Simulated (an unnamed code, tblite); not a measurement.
# MgCd$_{2}$N$_{2}$ with GFN1-xTB from a Python script

These are simulated results from tblite 0.8.0, not measurements. The cell was built from a prototype and was relaxed with r2SCAN in plane waves (unnamed code). It may be hypothetical. All runs are without spin polarisation.

The symmetry is P-3m1 (No. 164, trigonal); a = 3.456 Å, c = 6.713 Å in the conventional setting, 13.89 Å³ an atom. Mg is surrounded by 6 N at 2.34 Å; Cd is surrounded by 3 N at 2.25 Å; N is surrounded by 3 Cd at 2.25 Å and 3 Mg at 2.34 Å.

tblite solves periodic systems at the zone centre alone, so the script builds a cluster of 3×3×2 conventional cells (90 atoms), which folds in a coarse mesh of k points.

The script, run.py:

```python
import json
from ase import Atoms
from ase.build import make_supercell
from ase.units import Bohr, GPa, Hartree
from tblite.interface import Calculator

atoms = Atoms(['Mg', 'Cd', 'Cd', 'N', 'N'],
              cell=[[3.455799, 0.0, 0.0], [-1.7278995, 2.99280972, 0.0], [0.0, 0.0, 6.71309791]],
              scaled_positions=[[0.0, 0.0, 0.0], [0.333333333, 0.666666667, 0.665154256], [0.666666667, 0.333333333, 0.334845744], [0.333333333, 0.666666667, 0.181233115], [0.666666667, 0.333333333, 0.818766885]],
              pbc=True)
cluster = make_supercell(atoms, [[3, 0, 0], [0, 3, 0], [0, 0, 2]])
calc = Calculator('GFN1-xTB', cluster.numbers, cluster.positions / Bohr, lattice=cluster.cell[:] / Bohr, periodic=cluster.pbc)
calc.set('temperature', 0.02 / Hartree)
calc.set('max-iter', 150)
res = calc.singlepoint()
levels = res.get('orbital-energies') * Hartree
nv = round(res.get('orbital-occupations').sum() / 2)
cells = len(cluster) // len(atoms)
out = {'energy_per_cell': res.get('energy') * Hartree / cells, 'homo': levels[nv - 1], 'lumo': levels[nv],
       'stress': (-res.get('virial') * Hartree / cluster.get_volume() / GPa).tolist(), 'charges': res.get('charges')[:len(atoms)].tolist(), 'electrons': 2 * nv / cells}
json.dump(out, open('results.json', 'w'))
for key, value in out.items():
    print(key, value)
```

Command: `python run.py`.

What it printed:

```
------------------------------------------------------------
  cycle        total energy    energy error   density error
------------------------------------------------------------
      1     -112.2662480888  -1.1170420E+02   1.2673827E+00
      2      35.20600601421   1.4747225E+02   1.3885325E+00
      3     -50.13456207159  -8.5340568E+01   9.4960372E-01
      4     -150.5792225951  -1.0044466E+02   2.5317443E-01
      5     -34.35237995922   1.1622684E+02   9.3377775E-01
      6     -150.3210684280  -1.1596869E+02   2.2193194E-01
      7     -149.4769861328   8.4408230E-01   3.4117871E-01
      8     -154.4999892406  -5.0230031E+00   1.5733060E-01
      9     -153.7096146759   7.9037456E-01   1.5674598E-01
     10     -153.5336538450   1.7596083E-01   1.4933651E-01
     11     -153.2619464222   2.7170742E-01   1.5028347E-01
     12     -153.1916746455   7.0271777E-02   1.5017427E-01
     13     -153.0527667910   1.3890785E-01   1.4886581E-01
     14     -153.2557999950  -2.0303320E-01   1.4871904E-01
     15     -154.4618762095  -1.2060762E+00   1.0401298E-01
     16     -155.0181400599  -5.5626385E-01   8.4519902E-02
     17     -154.9215820003   9.6558060E-02   8.7929535E-02
     18     -155.0284172967  -1.0683530E-01   7.6344963E-02
     19     -155.1617734025  -1.3335611E-01   6.3284017E-02
     20     -155.4949120849  -3.3313868E-01   2.2410372E-02
     21     -155.3524309236   1.4248116E-01   4.4811530E-02
     22     -155.4752269412  -1.2279602E-01   2.3968110E-02
     23     -155.5003852331  -2.5158292E-02   1.5986335E-02
     24     -155.5088022671  -8.4170341E-03   8.7571632E-03
     25     -155.5105638242  -1.7615570E-03   5.0539147E-03
     26     -155.4993928469   1.1170977E-02   1.2350821E-02
     27     -155.5053738779  -5.9810310E-03   8.8693628E-03
     28     -155.5109695179  -5.5956400E-03   3.6880153E-03
     29     -155.5068323507   4.1371672E-03   7.2905464E-03
     30     -155.5114228359  -4.5904852E-03   1.7123639E-03
     31     -155.5102890291   1.1338068E-03   3.7454713E-03
     32     -155.5110992787  -8.1024965E-04   2.4003338E-03
     33     -155.5107382926   3.6098615E-04   3.0520448E-03
     34     -155.5116061517  -8.6785908E-04   4.5070569E-04
     35     -155.5114502877   1.5586392E-04   1.3112103E-03
     36     -155.5114495928   6.9496167E-07   1.3076291E-03
     37     -155.5116115539  -1.6196108E-04   2.8478027E-04
     38     -155.5116169084  -5.3545194E-06   2.0167357E-04
     39     -155.5116172341  -3.2574260E-07   1.8441448E-04
     40     -155.5116196401  -2.4059592E-06   6.7122258E-05
     41     -155.5116195139   1.2613751E-07   7.2353428E-05
     42     -155.5116194328   8.1175614E-08   7.3166981E-05
     43     -155.5116195843  -1.5155936E-07   6.0040170E-05
     44     -155.5116198912  -3.0687690E-07   1.9182299E-05
------------------------------------------------------------

energy_per_cell -235.09370667412546
homo -11.672686253727479
lumo -11.672685130291503
stress [[19.646203061246847, -2.7304528360330556e-05, -3.6051591212581672e-06], [-2.730452835947162e-05, 19.64617160187011, -9.134534904786286e-06], [-3.6051591212568615e-06, -9.134534904596251e-06, 17.137805667395984]]
charges [0.659586824275143, 0.1461089869351736, 0.1460767051454993, -0.475927465048273, -0.4760154036600417]
electrons 16.0
```

The cycle table is in hartree for the whole cluster, and the lines after it are in eV (the energy for one cell). The printed stress is in GPa and positive in compression, and the pressure is its mean diagonal.

GFN1-xTB gives no gap at the points read. On the same cell, plane-wave PBE (unnamed code, 12×12×4 k points and the special points) gives no gap (an overlap of 0.09 eV at the points read) and r2SCAN no gap (an overlap of 0.04 eV at the points read); on shared hosts these took about 11 and 28 core-seconds on the 5-atom cell.

The same script was run on cells scaled at fixed shape and fractional coordinates:

```json
{"volume (Å³/atom)": "12.22", "energy (meV/atom)": "277.1", "pressure (GPa, positive in compression)": "35.84", "gap (eV)": "0.00"}
{"volume (Å³/atom)": "13.05", "energy (meV/atom)": "116.2", "pressure (GPa, positive in compression)": "26.23", "gap (eV)": "0.00"}
{"volume (Å³/atom)": "13.89", "energy (meV/atom)": "0.0", "pressure (GPa, positive in compression)": "18.81", "gap (eV)": "0.00"}
{"volume (Å³/atom)": "14.72", "energy (meV/atom)": "-82.4", "pressure (GPa, positive in compression)": "13.13", "gap (eV)": "0.00"}
{"volume (Å³/atom)": "15.55", "energy (meV/atom)": "-138.8", "pressure (GPa, positive in compression)": "8.73", "gap (eV)": "0.00"}
```

The minimum lies beyond the largest of these volumes.

xTB was fitted mostly to molecules, and a small cluster samples few k points, so gaps, pressures and kinks along a curve can be far from a solid's.

The runs are scalar-relativistic, without spin-orbit coupling.
